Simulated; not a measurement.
Trial structure of ScSi, not yet relaxed:

```
Sc Si
1.0
     0.00000    3.53324    3.53324
     3.53324    0.00000    3.53324
     3.53324    3.53324    0.00000
Sc Si
2 2
Direct
  0.00000 0.00000 0.00000
  0.25000 0.25000 0.25000
  0.75000 0.75000 0.75000
  0.50000 0.50000 0.50000
```

All numbers below come from an electronic-structure code, DFT PBE, scalar-relativistic, plane waves, PAW. Settings: cutoff 420 eV, Γ-centred mesh 4×4×4 on the computed 4-atom cell, Gaussian smearing of 0.10 eV; no spin polarisation.

The zero of energy is the elements' standard structures at the same level; no fitted shifts are applied.

**Question.** How far from equilibrium is it?

**Answer.** The pressure is -9.7 GPa (it wants to contract), the largest force is 0.00 eV/Å (symmetry fixes the atoms), and the energy is +0.21 eV/atom against the elements. The shortest distance is 3.06 Å.

**Question.** Is it a good guess?

**Answer.** A fair one: relaxing gains about 0.19 eV/atom (the start's value is from the coarse mesh, so the gain is rough) in 8 ionic steps and ends at +0.03 eV/atom on the finer mesh. The symmetry stays Fd-3m (No. 227). The end has the NaTl (B32) type. The volume per atom shrinks by 19.0 %, from 22.1 to 17.9 Å³. The shortest distance goes from 3.06 Å (Sc–Si, Sc–Sc and Si–Si) to 2.85 Å (Sc–Si, Sc–Sc and Si–Si). Conventional cell: a = 6.586 Å. Sc has 4 Sc at 2.85 Å, 4 Si at 2.85 Å and 6 Si at 3.29 Å; Si has 4 Sc at 2.85 Å, 4 Si at 2.85 Å and 6 Sc at 3.29 Å.

The last run used a 12×12×12 mesh for its 4-atom cell and Gaussian smearing of 0.10 eV. The k mesh leaves some 4 meV/atom of noise in the energy of each metallic cell. The cell is a metal run without spin; a magnetic state may lie lower. The relaxation can't lower the symmetry of the start, and the grade says only how near the guess is to its own end. A structure relaxed within its symmetry needn't be a true minimum.

Wall time of the runs with 4 atoms in the input, where recorded: PBE single point (2 runs), 1.1 to 3.5 s each; PBE cell relaxation (2 runs), 5.6 to 19 s each. They ran on one thread of Arm Neoverse V2. Launch command: `dft run input.yaml --threads 1 --pin off --max-ram 2048MiB --backend cpu --events-out ev --progress --plain --runs-dir out`. This isn't a like-for-like benchmark. The hosts were shared, so the times are rough. The program was a development build.
